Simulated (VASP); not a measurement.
**VASP 6.6.1 run: GeSe**

INCAR

```
SIGMA = 0.05
LASPH = .TRUE.
NELM = 67
IBRION = -1
ENCUT = 520
LWAVE = .FALSE.
NBANDS = 17
ISIF = 2
ISMEAR = -5
GGA = PE
NSW = 0
EDIFF = 1E-7
LREAL = .FALSE.
PREC = Accurate
LCHARG = .FALSE.
```

KPOINTS

```
KPOINTS created by Atomic Simulation Environment
0
Gamma
8 8 8
0 0 0
```

POSCAR

```
Ge Se
 1.0000000000000000
     0.0000000000000000    2.8108905653999998    2.9233261879999999
     2.8108905653999998    0.0000000000000000    2.9233261879999999
     2.8108905653999998    2.8108905653999998    0.0000000000000000
 Ge  Se
   1   1
Cartesian
  0.0000000000000000  0.0000000000000000  0.0000000000000000
  2.8108905653999994  2.8108905653999994  2.9233261879999994
```

The recommended PBE PAW datasets give the neutral cell 20 valence electrons.

Command

```
mpirun -np 1 vasp_std
```

Predict the outcome of this run.

It converged. Results: gap between bands v and c on the k mesh 0.07 eV; least direct gap on the k mesh 0.07 eV; pressure -0.8 GPa. Band v is the last that the valence electrons fill when counted band by band, and c is the next.

OSZICAR

```
N       E                     dE             d eps       ncg     rms          rms(c)
DAV:   1     0.118868387540E+03    0.11887E+03   -0.10023E+04  2132   0.240E+03
DAV:   2     0.618774693875E+01   -0.11268E+03   -0.10932E+03  2190   0.453E+02
DAV:   3    -0.815412910480E+01   -0.14342E+02   -0.14235E+02  2347   0.101E+02
DAV:   4    -0.853090805066E+01   -0.37678E+00   -0.37649E+00  2405   0.165E+01
DAV:   5    -0.853566685044E+01   -0.47588E-02   -0.47584E-02  2479   0.225E+00    0.290E+00
DAV:   6    -0.842251451160E+01    0.11315E+00   -0.31471E-01  2949   0.344E+00    0.178E+00
DAV:   7    -0.842408319590E+01   -0.15687E-02   -0.46881E-02  2313   0.107E+00    0.893E-01
DAV:   8    -0.842609299357E+01   -0.20098E-02   -0.58302E-03  2646   0.883E-01    0.951E-02
DAV:   9    -0.842601106342E+01    0.81930E-04   -0.75455E-04  2807   0.326E-01    0.412E-02
DAV:  10    -0.842605492843E+01   -0.43865E-04   -0.97647E-05  2500   0.775E-02    0.136E-02
DAV:  11    -0.842605723877E+01   -0.23103E-05   -0.21346E-05  2836   0.628E-02    0.278E-03
DAV:  12    -0.842605743641E+01   -0.19764E-06   -0.17862E-06  2653   0.142E-02    0.173E-03
DAV:  13    -0.842605724318E+01    0.19324E-06   -0.11449E-07  2009   0.457E-03    0.765E-04
DAV:  14    -0.842605717985E+01    0.63325E-07   -0.23252E-08  1230   0.118E-03
   1 F= -.84260572E+01 E0= -.84260572E+01  d E =0.000000E+00
```

Standard output (part)

```
POSCAR found type information on POSCAR GeSe
 POSCAR found :  2 types and       2 ions
 LDA part: xc-table for (Slater+PW92), standard interpolation
 POSCAR, INCAR and KPOINTS ok, starting setup
 WAVECAR not read
 entering main loop
```

On sound settings PBE gives a gap of 0.07 eV on its mesh and a pressure of -0.8 GPa for the intended cell.

The VASP run behind this (2 atoms in its input) took 39 s of wall time on one MPI rank of Intel Xeon Platinum 8488C. The host was shared, so the time is rough.
